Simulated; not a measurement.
# Does the screen's order of La3Hf2O3 cells survive refinement?

All numbers below come from an electronic-structure code, DFT PBE, scalar-relativistic, plane waves, PAW. Each cell gets a short relaxation within its symmetry: 420 eV, a coarse mesh through Γ, smearing of 0.2 eV, at most 16 steps to 0.08 eV/Å and 0.8 GPa. No spin polarisation. Energies are free energies per atom, good to about 0.1 eV/atom between metallic cells, end volumes are rough, and groups of ends are read at 0.1 Å.

The best distinct ends for La3Hf2O3, in the order of the screen (coordination counts O atoms around Hf and La (those within 1.25 times the shortest such distance or 1.15 times the sum of covalent radii, 1.27 where that leaves under three; the shortest distance is added where it exceeds 1.18 times the sum of covalent radii; a slash parts the counts of unlike sites)):

| cell | form | sites | coordination | k mesh | V (Å³/atom) | ΔF (meV/atom) |
| --- | --- | --- | --- | --- | --- | --- |
| 1 | R-3m | La 9e; Hf 6c; O 9d | La 4, Hf 3 | 3×3×3 | 20.9 | 0 |
| 2 | R3m | La 9b; Hf 3a, 3a; O 9b | La 3, Hf 3/9 from 3.8 Å | 3×3×3 | 22.3 | 239 |
| 3 | R-3m | La 3b, 6c; Hf 6c; O 9e | La 6 from 3.8 Å/6+3 from 3.9 Å, Hf 3 | 4×4×4 | 26.7 | 283 |

Each was then relaxed again at the same cutoff on a converged mesh (about 0.25 Å⁻¹ or finer for metals, 0.3 Å⁻¹ for insulators) with narrower smearing and tight tolerances.

Problem. What do the converged relaxations give?

Solution. The order holds; relative to cell 1, the largest shift is 17 meV/atom, for cell 2.

```tsv
cell	k mesh	smearing (eV)	V (Å³/atom)	ΔE (meV/atom)	shift from the screen (meV/atom)	gap on mesh (eV)
1	6×6×6	0.10	20.9	0	0	0.00
2	6×6×6	0.10	22.5	256	17	0.00
3	6×6×6	0.10	26.9	287	4	0.00
```

Energies count from cell 1; meshes are those of each computed cell. The screen's values are free energies at wide smearing, which favour metallic cells; the refined ones are extrapolated to zero smearing.

These runs have no spin–orbit coupling, which can matter for Hf. In R-3m at 20.9 Å³/atom, R3m, R-3m at 26.9 Å³/atom an odd number of electrons in the primitive cell allows no gap without spin; a larger cell or a magnetic state could open one. A magnetic state wasn't ruled out in cells without spin, among them R-3m at 20.9 Å³/atom, R3m, R-3m at 26.9 Å³/atom. Some candidate types were left out of the draw beforehand, so a known form may be missing.

Run times: 6 of the runs behind this (PBE cell relaxation; inputs of 8 atoms) needed 74 s to 7.3 min of wall time each (median 3 min), on one thread of Arm Neoverse V2. Launch command: `dft run input.yaml --threads 1 --pin off --max-ram 2560MiB --backend cpu --events-out ev --progress --plain --runs-dir out`. The hosts were shared with other jobs. The program was a development build.
